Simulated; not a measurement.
The elements of this relaxed trial crystal are hidden behind letters.

```
lattice vectors (Å)
   5.7803    0.0000    0.0000
   0.0000    3.2041    0.0000
   0.0000    0.0000    5.2261
fractional positions
X 0.1639 0.2500 0.5947
X 0.3361 0.7500 0.0947
X 0.6639 0.2500 0.9053
X 0.8361 0.7500 0.4053
Z 0.8227 0.2500 0.5991
Z 0.6773 0.7500 0.0991
Z 0.3227 0.2500 0.9009
Z 0.1773 0.7500 0.4009
```

Level of theory: DFT PBE, scalar-relativistic, plane waves, PAW. The final run on the 8-atom cell used 420 eV, a Γ-centred 4×8×6 mesh, 0.02 eV smearing and no spin polarisation.

```
Space group                              : Pnma (No. 62)
Conventional cell                        : a = 5.780 Å, b = 3.204 Å, c = 5.226 Å
Volume per atom                          : 12.10 Å³
Density                                  : 2.81 g/cm³
Energy over the elements                 : −1.254 eV/atom
Gap on the 4×8×6 mesh of the 8-atom cell : 3.46 eV
```

Energies are uncorrected and count from the elements' standard states at the same level.

Task: X is a p-block element of period 3 and Z is a p-block element of period 2. Which elements are they?

Result: X = Al, Z = N, so the formula is AlN. Density times volume gives a mean mass of 2.81 × 12.10/1.6605 = 20.5 u per atom, and this set has 20.5 u. Among the elements that the hints allow, noble gases aside, only these give it. Around Al lie 4 N at 1.84–1.97 Å; N is surrounded by 4 Al at 1.84–1.97 Å.

Kohn–Sham gaps at this level usually fall short of measured ones. Symmetry constrained the relaxation, so the result can be a saddle point.

Wall time of the runs with 8 atoms in the input, where recorded: PBE single point, 2.5 s; PBE cell relaxation (3 runs), 13 to 48 s each. They ran on one thread of Arm Neoverse V2. Launch command: `dft run input.yaml --threads 1 --pin off --max-ram 2560MiB --backend cpu --events-out ev --progress --plain --runs-dir out`. This isn't a like-for-like benchmark. The hosts were shared, so the times are rough. The program was a development build.
